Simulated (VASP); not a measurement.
## CrI2: single point with PBE+U

CrI2:

```
CELL_PARAMETERS angstrom
0.00000 3.59514 3.59514
3.59514 0.00000 3.59514
3.59514 3.59514 0.00000
ATOMIC_POSITIONS crystal
Cr 0.00000 0.00000 0.00000
I 0.25000 0.25000 0.25000
I 0.75000 0.75000 0.75000
```

Measurements of this composition are mostly on another form, of space group No. 36.

* Program: VASP 6.6.1
* Task: single point
* Functional: PBE
* Potentials or basis: VASP PAW PBE potentials, release 64 (Cr_pv, I)
* Cutoff: 520 eV
* k mesh: 5 × 5 × 5
* Occupations: gaussian, width 0.05 eV
* Spin: collinear spin, random start
* Starting moments: [2.59, 0.0, 0.0] μB
* Hubbard terms: Cr d U = 7 eV
* Further INCAR settings: ALGO = Fast; EDIFF = 1e-06; NBANDS = 24

| Property | Result |
| --- | --- |
| Pressure | 3.9 GPa |
| Band gap on the k mesh | none (metal or under the smearing width) |
| Net moment | 4.00 μB per cell |
| Site moments | Cr +4.34; I -0.28 μB |
| Valence electrons inside the program's atomic spheres | Cr 10.58; I 4.30 |

Levels at points of the mesh, in eV from the Fermi level:
Spin up:
| k point | band 13 | band 14 | band 15 | band 16 | band 17 | band 18 |
| --- | --- | --- | --- | --- | --- | --- |
| (0.00, 0.00, 0.00) | -0.93 | -0.39 | -0.39 | -0.39 | 2.11 | 3.53 |
Spin down:
```csv
k point,band 7,band 8,band 9,band 10,band 11,band 12,band 13,band 14,band 15,band 16
"(0.00, 0.00, 0.00)",-3.54,-3.54,-1.11,-1.11,-1.11,3.41,4.04,4.04,4.04,4.53
```

Eigenvalues of the final occupation matrices:
```
    site  spin  trace               eigenvalues
site 1 d     1   4.35  0.85 0.85 0.85 0.90 0.90
site 1 d     2   0.05  0.00 0.00 0.02 0.02 0.02
```

Run time: 97 s on 1 thread of Intel(R) Xeon(R) Platinum 8259CL CPU @ 2.50GHz (Skylake/Cascade Lake), on a shared host, peak memory 0.29 GiB.

Spin-orbit coupling is left out, which matters for the levels of I. The state reached can hang on the start; a lower one may exist.
